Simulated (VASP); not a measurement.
# GaO2 (P2_1/c) in VASP: settings compared

One crystal, GaO2, is run at these levels: PBE, PBEsol, LDA; tasks: relaxation of cell and atoms, relaxation of the atoms, atomic charges.

Everything below comes from runs of VASP 6.6.1. Logs are shortened: lines on timing, memory, paths and dates and some standing lists are left out, and cuts for length are marked.

## Step 1: The structure

It takes space group P2_1/c (No. 14, monoclinic). The conventional cell has a = 3.618 Å, b = 4.745 Å, c = 5.636 Å, α = 90.00°, β = 122.07°, γ = 90.00°. Ga (site symmetry -1) is surrounded by 4 O at 2.01 to 2.03 Å. O (site symmetry 1) has 2 Ga at 2.01 to 2.03 Å as nearest neighbours.

The cell was built by a generator and needn't be a form met in nature.

## Step 2: Relaxation of cell and atoms, PBE

The input, INCAR:

```
SYSTEM = GaO2
PREC     = Accurate       ! precision mode
ENCUT    = 600            ! plane-wave cutoff, eV
EDIFF    = 1E-6           ! SCF threshold, eV
ISMEAR   = 0              ! smearing method
SIGMA    = 0.05           ! smearing width, eV
LREAL    = .FALSE.        ! projectors in reciprocal space
LASPH    = .TRUE.         ! aspherical terms in the spheres
NELM     = 60             ! most SCF steps
ALGO     = Normal         ! electronic algorithm
ISIF     = 3              ! what is computed and relaxed
LWAVE    = .FALSE.        ! write WAVECAR
LCHARG   = .FALSE.        ! write CHGCAR
GGA      = PE             ! functional
IBRION   = 2              ! ionic algorithm
NSW      = 60             ! ionic steps
EDIFFG   = -0.01          ! ionic threshold
```

The input, KPOINTS:

```
Automatic mesh
0
G
  7 5 5
  0 0 0
```

The input, POSCAR:

```
GaO2
1.0
    3.6179478800      0.0000000000      0.0000000000
    0.0000000000      4.7447739800      0.0000000000
   -2.9922132700      0.0000000000      4.7761080000
Ga O
2 4
Direct
    0.0000000000      0.5000000000      0.5000000000
    0.0000000000      0.0000000000      0.0000000000
    0.2501110700      0.1994089000      0.7974136500
    0.7498889300      0.6994089000      0.7025863500
    0.2501110700      0.3005911000      0.2974136500
    0.7498889300      0.8005911000      0.2025863500
```

Potentials or basis: VASP PAW PBE potentials, release 64 (Ga_d, O).

The run is started by

```console
cat potpaw_PBE.64/Ga_d/POTCAR potpaw_PBE.64/O/POTCAR > POTCAR
mpirun -np 1 vasp_std > vasp.out
```

OUTCAR:

```text
SYSTEM = GaO2
   PREC = Accurate
   ENCUT = 600
   EDIFF = 1E-6
   ISMEAR = 0
   LREAL = .FALSE.
   LASPH = .TRUE.
   NELM = 60
   ISIF = 3
   GGA = PE
   IBRION = 2
   NSW = 60
   EDIFFG = -0.01

 ion  position               nearest neighbor table
   1  0.000  0.500  0.500-   3 2.01   6 2.01   5 2.03   4 2.03
   2  0.000  0.000  0.000-   4 2.01   5 2.01   3 2.03   6 2.03
   3  0.250  0.199  0.797-   1 2.01   2 2.03
   4  0.750  0.699  0.703-   2 2.01   1 2.03
   5  0.250  0.301  0.297-   2 2.01   1 2.03
   6  0.750  0.801  0.203-   1 2.01   2 2.03

  LATTYP: Found a simple monoclinic cell.
 ALAT       =     3.6179478800
 B/A-ratio  =     1.3114544867
 C/A-ratio  =     1.3313965817
 COS(beta)  =    -0.1299033746

  Lattice vectors:

 A1 = (   3.6179478800,   0.0000000000,   0.0000000000)
 A2 = (   0.0000000000,  -4.7447739800,   0.0000000000)
 A3 = (  -0.6257346100,   0.0000000000,  -4.7761080000)

Analysis of symmetry for initial positions (statically):
=====================================================================
 Subroutine PRICEL returns:
 Original cell was already a primitive cell.

 Routine SETGRP: Setting up the symmetry group for a
 simple monoclinic supercell.

 Subroutine GETGRP returns: Found  4 space group operations
 (whereof  2 operations were pure point group operations)
 out of a pool of  4 trial point group operations.

The static configuration has the point symmetry S_2 .
 The point group associated with its full space group is C_2h.

Analysis of symmetry for dynamics (positions and initial velocities):
=====================================================================
 Subroutine PRICEL returns:
 Original cell was already a primitive cell.

 Routine SETGRP: Setting up the symmetry group for a
 simple monoclinic supercell.

 Subroutine GETGRP returns: Found  4 space group operations
 (whereof  2 operations were pure point group operations)
 out of a pool of  4 trial point group operations.

The dynamic configuration has the point symmetry S_2 .
 The point group associated with its full space group is C_2h.

 Subroutine INISYM returns: Found  4 space group operations
 (whereof  2 operations are pure point group operations),
 and found     1 'primitive' translations

----------------------------------------------------------------------------------------

                                     Primitive cell

  volume of cell :      81.9883

  direct lattice vectors                    reciprocal lattice vectors
     3.617947880  0.000000000  0.000000000     0.276399781  0.000000000  0.173163398
     0.000000000  4.744773980  0.000000000     0.000000000  0.210758195  0.000000000
    -2.992213270  0.000000000  4.776108000     0.000000000  0.000000000  0.209375500

  length of vectors
     3.617947880  4.744773980  5.636004603     0.326163151  0.210758195  0.209375500

  position of ions in fractional coordinates (direct lattice)
     0.000000000  0.500000000  0.500000000
     0.000000000  0.000000000  0.000000000
     0.250111070  0.199408900  0.797413650
     0.749888930  0.699408900  0.702586350
     0.250111070  0.300591100  0.297413650
     0.749888930  0.800591100  0.202586350

  ion indices of the primitive-cell ions
   primitive index   ion index
                 1           1
                 2           2
                 3           3
                 4           4
                 5           5
                 6           6

----------------------------------------------------------------------------------------

 KPOINTS: Automatic mesh

Automatic generation of k-mesh.
 Grid dimensions read from file:
 generate k-points for:    7    5    5

 Generating k-lattice:

  Cartesian coordinates                     Fractional coordinates (reciprocal lattice)
     0.039485683  0.000000000  0.024737628     0.142857143  0.000000000  0.000000000
     0.000000000  0.042151639  0.000000000     0.000000000  0.200000000  0.000000000
     0.000000000  0.000000000  0.041875100     0.000000000  0.000000000  0.200000000

  Length of vectors
     0.046594736  0.042151639  0.041875100

  Shift w.r.t. Gamma in fractional coordinates (k-lattice)
     0.000000000  0.000000000  0.000000000

 Subroutine IBZKPT returns following result:
 ===========================================

 Found     54 irreducible k-points:

 Following reciprocal coordinates:
            Coordinates               Weight
  0.000000  0.000000  0.000000      1.000000
  0.142857  0.000000  0.000000      2.000000
  0.285714  0.000000  0.000000      2.000000
  0.428571  0.000000 -0.000000      2.000000
  0.000000  0.200000  0.000000      2.000000
  0.142857  0.200000  0.000000      4.000000
[... 16 lines left out ...]
  0.428571  0.200000  0.200000      4.000000
 -0.428571  0.200000  0.200000      4.000000
 [... further k-points ...]
   k-points           NKPTS =     54   k-points in BZ     NKDIM =     54   number of bands    NBANDS=     30
   number of dos      NEDOS =    301   number of ions     NIONS =      6
   total plane-waves  NPLWV =  57600
   dimension x,y,z NGX =    30 NGY =   40 NGZ =   48
   dimension x,y,z NGXF=    60 NGYF=   80 NGZF=   96
   ions per type =               2   4
   NGX,Y,Z   is equivalent  to a cutoff of  13.79, 14.02, 14.16 a.u.
   NGXF,Y,Z  is equivalent  to a cutoff of  27.57, 28.03, 28.32 a.u.
 SYSTEM =  GaO2
   PREC   = accura    normal or accurate (medium, high low for compatibility)
   ISTART =      0    job   : 0-new  1-cont  2-samecut
   ICHARG =      2    charge: 1-file 2-atom 10-const
   ISPIN  =      1    spin polarized calculation?
   LNONCOLLINEAR =      F non collinear calculations
   LSORBIT =      F    spin-orbit coupling
   LASPH  =      T    aspherical Exc in radial PAW
   ENCUT  =  600.0 eV  44.10 Ry    6.64 a.u.   7.23  9.48 11.26*2*pi/ulx,y,z
   NELM   =     60;   NELMIN=  2; NELMDL= -5     # of ELM steps
   EDIFF  = 0.1E-05   stopping-criterion for ELM
   LREAL  =      F    real-space projection
   EDIFFG = -.1E-01   stopping-criterion for IOM
   NSW    =     60    number of steps for IOM
   IBRION =      2    ionic relax: 0-MD 1-quasi-New 2-CG
   NFREE  =      1    steps in history (QN), initial steepest desc. (CG)
   ISIF   =      3    stress and relaxation
   ISYM   =      2    0-nonsym 1-usesym 2-fastsym
   POTIM  = 0.5000    time-step for ionic-motion
   TEBEG  =    0.0;   TEEND  =   0.0 temperature during run
   PSTRESS=    0.0 pullay stress
   NELECT =      50.0000    total number of electrons
   NUPDOWN=      -1.0000    fix difference up-down
   EMIN   =  10.00;   EMAX   =-10.00  energy-range for DOS
   EFERMI =   0.00;   METHOD = LEGACY
   ISMEAR =     0;   SIGMA  =   0.05  broadening in eV -4-tet -1-fermi 0-gaus
   EFERMI_NEDOS =   21; number of points for ismear=-14 and -15
   IALGO  =     38    algorithm
   IMIX   =      4    mixing-type and parameters
     AMIX     =   0.40;   BMIX     =  1.00
     AMIX_MAG =   1.60;   BMIX_MAG =  1.00
  volume/ion in A,a.u.               =      13.66        92.21
  Fermi-wavevector in a.u.,A,eV,Ry     =   1.388292  2.623492 26.223255  1.927355
  Thomas-Fermi vector in A             =   2.512432
   LORBIT       =      0    0 simple, 1 ext, 2 COOP (PROOUT), +10 PAW based schemes
   GGA     = PE    functional components
   LHFCALC =     F    Hartree Fock is set to
   AEXX    =    0.0000 exact exchange contribution
   IVDW    =     0    specifies the selected vdW correction
   LEPSILON=     F    determine dielectric tensor
   LRPA    =     F    only Hartree local field effects (RPA)
 conjugate gradient relaxation of ions
 non-spin polarized calculation
 Gauss-broadening in eV      SIGMA  =   0.05
  energy-cutoff  :      600.00
  volume of cell :       81.99
 maximum number of plane-waves:      2760
 NGX is ok and might be reduce to    30
   NGX = 15   NGY = 19   NGZ = 23

--------------------------------------- Ionic step        1  -------------------------------------------

 number of electron      50.0000014 magnetization

 Free energy of the ion-electron system (eV)
  ---------------------------------------------------
  ext. energy  EPLUGINS =         0.00000000
  ---------------------------------------------------
  free energy    TOTEN  =       -30.34381911 eV

  energy without entropy =      -30.32872103  energy(sigma->0) =      -30.33627007

 E-fermi :   0.4467     XC(G=0): -10.0096

 val. band max:        0.4444718992   @ k =   0.0000   0.2000   0.2000
 cond. band min:       0.4466640093   @ k =   0.1429   0.2000   0.4000
 fundamental gap:      0.0021921101
 Fermi energy:         0.4466505336

 k-point     1 :       0.0000    0.0000    0.0000
  band No.  band energies     occupation
      1     -16.7316      2.00000
      2     -15.6793      2.00000
      3     -15.4272      2.00000
      4     -15.3969      2.00000
      5     -12.4624      2.00000
      6     -12.4351      2.00000
[... 781 lines left out ...]
     29       8.7316      0.00000
     30       9.4075      0.00000

 [... further k-points ...]

------------------------ aborting loop because EDIFF is reached ----------------------------------------

  FORCE on cell =-STRESS in cart. coord.  units (eV):
  Direction    XX          YY          ZZ          XY          YZ          ZX
  --------------------------------------------------------------------------------------
  -------------------------------------------------------------------------------------
  Total      -12.7323925     -7.9712359     -8.1219871      0.0000000      0.0000000      1.5806199
  in kB     -248.8104559   -155.7701608   -158.7160713      0.0000000      0.0000000     30.8877350
  external PRESSURE =    -187.7655627 kB  Pullay stress =       0.0000000 kB
[... 101 lines left out ...]
  FREE ENERGIE OF THE ION-ELECTRON SYSTEM (eV)
  ---------------------------------------------------
  free  energy   TOTEN  =       -31.4256156291 eV

  energy  without entropy=      -31.4145503918  energy(sigma->0) =      -31.42008301

[... ionic steps 4 to 56 ...]

--------------------------------------- Ionic step       57  -------------------------------------------

 number of electron      50.0000000 magnetization

------------------------ aborting loop because EDIFF is reached ----------------------------------------
[... 75 lines left out ...]
--------------------------------------- Ionic step       59  -------------------------------------------

 number of electron      50.0000001 magnetization

 Free energy of the ion-electron system (eV)
  ---------------------------------------------------
  ext. energy  EPLUGINS =         0.00000000
  ---------------------------------------------------
  free energy    TOTEN  =       -32.36603613 eV

  energy without entropy =      -32.36262314  energy(sigma->0) =      -32.36432964

 E-fermi :   3.1366     XC(G=0): -11.4275

 val. band max:        3.1026541134   @ k =   0.1429   0.0000   0.2000
 cond. band min:       3.1527961899   @ k =  -0.4286   0.4000   0.2000
 fundamental gap:      0.0501420765
 Fermi energy:         3.1365841214

 k-point     1 :       0.0000    0.0000    0.0000
  band No.  band energies     occupation
      1     -15.9276      2.00000
      2     -14.3598      2.00000
      3     -13.8193      2.00000
      4     -13.1994      2.00000
      5      -9.8896      2.00000
      6      -9.7244      2.00000
[... 781 lines left out ...]
     29      12.6689      0.00000
     30      14.1958      0.00000

 [... further k-points ...]

------------------------ aborting loop because EDIFF is reached ----------------------------------------

  FORCE on cell =-STRESS in cart. coord.  units (eV):
  Direction    XX          YY          ZZ          XY          YZ          ZX
  --------------------------------------------------------------------------------------
  -------------------------------------------------------------------------------------
  Total        0.0150454      0.0349485     -0.0084223      0.0000000      0.0000000     -0.0113590
  in kB        0.3833560      0.8904859     -0.2146010      0.0000000      0.0000000     -0.2894267
  external PRESSURE =       0.3530803 kB  Pullay stress =       0.0000000 kB
[... 21 lines left out ...]
  FREE ENERGIE OF THE ION-ELECTRON SYSTEM (eV)
  ---------------------------------------------------
  free  energy   TOTEN  =       -32.3660361261 eV

  energy  without entropy=      -32.3626231440  energy(sigma->0) =      -32.36432964

 reached required accuracy - stopping structural energy minimisation
```

It took 47 min on 1 thread of Intel Xeon 6975P-C (Granite Rapids), shared host; peak memory 0.34 GiB.

Results:

```yaml
Free_energy: -32.3660 eV
Relaxed_volume: 10.48 Å³/atom
Relaxed_cell: a = 3.032 Å, b = 4.974 Å, c = 4.731 Å, α = 90.00°, β = 118.17°, γ = 90.00°
Space_group_after_relaxing_to_0.05_Å: P2_1/c (No. 14)
Energy_gained_by_relaxing: 337.0 meV/atom
Ionic_steps: 59
Pressure_after_relaxing: 0.0 GPa
Largest_force_after_relaxing: 0.009 eV/Å
Band_gap_on_the_k_mesh: none (metal or under the smearing width)
```

Forces on the atoms (eV/Å):
```
Ga   0.000  0.000  0.000
Ga   0.000  0.000  0.000
O   -0.003 -0.008 -0.001
O    0.003 -0.008  0.001
O   -0.003  0.008 -0.001
O    0.003  0.008  0.001
```

Stress tensor (GPa, compression positive):
```
 0.04  0.00 -0.03
 0.00  0.09  0.00
-0.03  0.00 -0.02
```

Step by step:
| step | energy change (eV) | largest force (eV/Å) | pressure (GPa) | volume (Å³) |
| --- | --- | --- | --- | --- |
| 1 | 0.0000 | 0.1882 | -18.78 | 81.99 |
| 3 | -1.0818 | 0.9659 | 0.72 | 67.63 |
| 5 | -1.6878 | 0.5552 | 9.61 | 61.49 |
| 7 | -1.8217 | 0.2538 | 1.04 | 64.35 |
| 9 | -1.8575 | 0.0934 | -0.98 | 64.97 |
| 11 | -1.8595 | 0.0472 | 0.14 | 64.54 |
| 13 | -1.8601 | 0.0149 | -0.06 | 64.64 |
| 15 | -1.8603 | 0.0081 | 0.10 | 64.59 |
| 17 | -1.8604 | 0.0053 | 0.09 | 64.55 |
| 19 | -1.8607 | 0.0221 | -0.06 | 64.62 |
| 21 | -1.8611 | 0.0572 | -0.49 | 64.76 |
| 23 | -1.8612 | 0.0595 | -0.51 | 64.76 |
| 25 | -1.8618 | 0.0696 | -0.59 | 64.77 |
| 27 | -1.8639 | 0.1059 | -1.03 | 64.80 |
| 29 | -1.8678 | 0.1399 | -1.60 | 64.78 |
| 31 | -1.8683 | 0.1531 | -1.74 | 64.74 |
| 33 | -1.8688 | 0.1474 | -1.53 | 64.74 |
| 35 | -1.8724 | 0.1348 | -1.31 | 64.59 |
| 37 | -1.8836 | 0.1025 | -0.03 | 63.97 |
| 39 | -1.8938 | 0.1610 | 1.82 | 63.08 |
| 41 | -1.9183 | 0.3240 | 1.74 | 62.55 |
| 43 | -1.9499 | 0.2512 | -1.47 | 63.44 |
| 45 | -1.9654 | 0.2171 | -0.92 | 63.13 |
| 47 | -1.9780 | 0.1783 | 0.35 | 62.67 |
| 49 | -2.0029 | 0.1575 | -0.48 | 63.29 |
| 51 | -2.0137 | 0.1210 | 1.13 | 62.73 |
| 53 | -2.0183 | 0.0779 | -0.50 | 63.24 |
| 55 | -2.0217 | 0.0326 | 0.13 | 62.93 |
| 57 | -2.0221 | 0.0076 | -0.27 | 62.99 |
| 59 | -2.0222 | 0.0087 | 0.04 | 62.88 |

Final structure:
```cif
data_structure
_symmetry_space_group_name_H-M 'P 1'
_symmetry_Int_Tables_number 1
_cell_length_a 3.0316
_cell_length_b 4.9738
_cell_length_c 4.7305
_cell_angle_alpha 90.000
_cell_angle_beta 118.173
_cell_angle_gamma 90.000
_cell_volume 62.88
loop_
_atom_site_label
_atom_site_type_symbol
_atom_site_fract_x
_atom_site_fract_y
_atom_site_fract_z
_atom_site_occupancy
Ga1 Ga 0.00000 0.50000 0.50000 1
Ga2 Ga 0.00000 0.00000 0.00000 1
O1 O 0.34674 0.21675 0.82040 1
O2 O 0.65326 0.71675 0.67960 1
O3 O 0.34674 0.28325 0.32040 1
O4 O 0.65326 0.78325 0.17960 1
```

Caveat: the volume moved by over 15 % at a fixed basis, so the end points are rough.

(Continued in part 2 of 2.)
